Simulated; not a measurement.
CoPb7O16: constraining the magnetisation

CoPb7O16 is taken as a cell of a measured crystal with one cation replaced (not relaxed), 24 atoms in the cell. One Pb of COD entry 9009091 is replaced by Co, with no charge compensation. All atoms are displaced slightly at random. Forces or pressure are large, so the cell is far from its computed equilibrium.

```yaml
crystal:
  lattice:
    - [9.89400, 0.00000, 0.00000]
    - [0.00000, 5.95100, 0.00000]
    - [0.00000, 0.00000, 5.49700]
  atoms:
    - { symbol: Pb, position: [0.99538, 0.17915, 0.26046] }
    - { symbol: Pb, position: [0.49970, 0.18590, 0.23985] }
    - { symbol: Co, position: [0.25358, 0.31260, 0.76448] }
    - { symbol: Pb, position: [0.75488, 0.32368, 0.74888] }
    - { symbol: Pb, position: [0.00310, 0.81814, 0.76058] }
    - { symbol: Pb, position: [0.49781, 0.81599, 0.75560] }
    - { symbol: Pb, position: [0.24645, 0.67531, 0.24735] }
    - { symbol: Pb, position: [0.74958, 0.67247, 0.25372] }
    - { symbol: O, position: [0.14011, 0.40199, 0.43195] }
    - { symbol: O, position: [0.64562, 0.40709, 0.43454] }
    - { symbol: O, position: [0.10944, 0.07923, 0.93024] }
    - { symbol: O, position: [0.61160, 0.09396, 0.93186] }
    - { symbol: O, position: [0.38336, 0.08286, 0.57623] }
    - { symbol: O, position: [0.88252, 0.09790, 0.57731] }
    - { symbol: O, position: [0.36202, 0.41142, 0.07025] }
    - { symbol: O, position: [0.86602, 0.39899, 0.07880] }
    - { symbol: O, position: [0.36213, 0.59853, 0.56654] }
    - { symbol: O, position: [0.87113, 0.59361, 0.56855] }
    - { symbol: O, position: [0.38263, 0.90665, 0.09383] }
    - { symbol: O, position: [0.88740, 0.91670, 0.06883] }
    - { symbol: O, position: [0.10667, 0.90912, 0.40813] }
    - { symbol: O, position: [0.61049, 0.90906, 0.41777] }
    - { symbol: O, position: [0.13545, 0.58864, 0.93981] }
    - { symbol: O, position: [0.64339, 0.58707, 0.93421] }
```

Site labels below count the atoms in this order, from 1.

The calculation used DFT, PBE+U, PAW, plane waves, scalar-relativistic.

```
Hubbard term (Dudarev form) : U − J = 2.2 eV on Co d, on Löwdin-orthonormalised all-electron atomic orbitals
Plane-wave cutoff           : 420 eV
k-point mesh                : 1×2×2 (Γ-centred)
Occupations                 : Fermi–Dirac smearing, 0.05 eV
```

The total moment includes the space between the atomic spheres.

A static U favours moments and orbital order; the result depends on U and need not be the measured state.

The mesh is coarse, so energy differences (and at times their sign) aren't converged.

The total moment of the cell is held fixed (separate Fermi levels for the two spins), shared at the start among the Co atoms with one sign; no search for lower states follows. F is the free energy per cell, and F(lowest) that of the lowest run, the runs with a free moment included. A row is the solution that its start led to, not a proven minimum at that M. The run at M = 0 starts without moments and gives the spin-unpolarised solution. The cell holds one magnetic atom, so only parallel order fits; orders in a larger cell may lie lower. The program warns that the SCF threshold is loose for stress, so pressures can be off by 0.1 GPa or more.

The run at M = 3.94 μB took 44 s on 4 threads of Intel(R) Xeon(R) Platinum 8259CL CPU @ 2.50GHz (Skylake/Cascade Lake), on a shared host, peak memory 1.3 GiB.

| fixed M (μB/cell) | F − F(lowest) (meV/cell) | moments of Co3 O9 O11 O13 O15 O17 O19 O22 O23 (μB) | absolute moment (μB) | pressure (GPa) |
| --- | --- | --- | --- | --- |
| 0.00 | 699 | 0.00 0.00 0.00 0.00 0.00 0.00 0.00 0.00 0.00 | 0.00 | 6.0 |
| 0.99 | 114 | 2.08 -0.13 -0.17 -0.24 -0.04 -0.15 -0.05 -0.08 -0.11 | 3.72 | 7.0 |
| 1.97 | 113 | 2.27 -0.07 -0.14 0.12 -0.02 -0.07 -0.03 -0.06 -0.09 | 3.58 | 7.0 |
| 2.96 | 63 | 2.72 0.19 0.04 -0.03 0.17 -0.03 -0.04 -0.08 0.01 | 3.98 | 7.1 |
| 3.94 | 39 | 2.77 0.33 0.09 0.15 0.21 0.06 0.01 -0.03 0.07 | 4.27 | 7.3 |
| 4.93 | 11 | 2.86 0.33 0.24 0.32 0.23 0.17 0.07 0.05 0.13 | 5.06 | 7.4 |
| 5.92 | 428 | 2.91 0.36 0.35 0.44 0.27 0.27 0.11 0.11 0.20 | 6.02 | 8.4 |
| 6.90 | 1540 | 2.90 0.40 0.38 0.50 0.32 0.32 0.16 0.19 0.23 | 6.96 | 10.2 |
| 7.89 | 2736 | 2.90 0.44 0.41 0.55 0.36 0.38 0.22 0.27 0.27 | 7.95 | 12.1 |

The lowest fixed-moment run is the one at M = 4.93 μB (11 meV). With the constraint released: “usual moment scaled by 0.1, free total moment [Co3 0.30 μB]” ends at 5.40 μB, 0 meV; “usual moment, free total moment [Co3 3.00 μB]” ends at 5.40 μB, 0 meV. At M = 0.99, 1.97 μB the absolute moment far exceeds M, as opposite spins partly cancel within or between atoms, so the M = 0 row needn't join the others.
